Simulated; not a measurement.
Notes on LuSi2Ru2

```
Si Ru Lu
1.0
     0.00000    3.98802    0.00000
     3.98802    0.00000    0.00000
     1.99401    1.99401   -4.84843
Si Ru Lu
2 2 1
Cartesian
  1.9940 1.9940 -1.2121
  3.9880 3.9880 -3.6363
  1.9940 3.9880 -2.4242
  3.9880 1.9940 -2.4242
  0.0000 0.0000 0.0000
```

Level: PBE, no spin polarisation; 420 eV; 9×9×9 Γ-centred mesh; fermi-dirac occupations (width 0.1 eV); the program, fixed geometry.

Q: Is there a gap?

A: It is a metal, with about 3.1 states/eV a cell as the mean within 0.25 eV of the Fermi level, mostly Ru d (57 %), Lu d (21 %) and Si p (12 %).

Q: What is the formation energy?

A: -0.80 eV an atom against the elements' usual phases (free molecules for gases, crystals otherwise, with no correction for O₂ or N₂), so it is bound against them; other compounds may still compete. Relaxing would lower it.

Q: Is the cell too large or too small?

A: The pressure is 11.5 GPa (compression positive), so with the atoms held at these fractions the cell would first expand. The principal stresses 5.6, 14.4, 14.4 GPa differ, so its shape would change too.

Q: Which element gives electrons and which takes them?

A: Bader charges in e: Lu +1.65, Si +0.26, Ru -1.08. In the mean Lu gives up most and Ru takes most.

Origin: a known structure type with other elements, at an estimated volume, so it need not be a known compound.

Run time: the run behind this (5 atoms in its input) took 1.7 min of wall time on one thread (processor not recorded). The program was a development build.
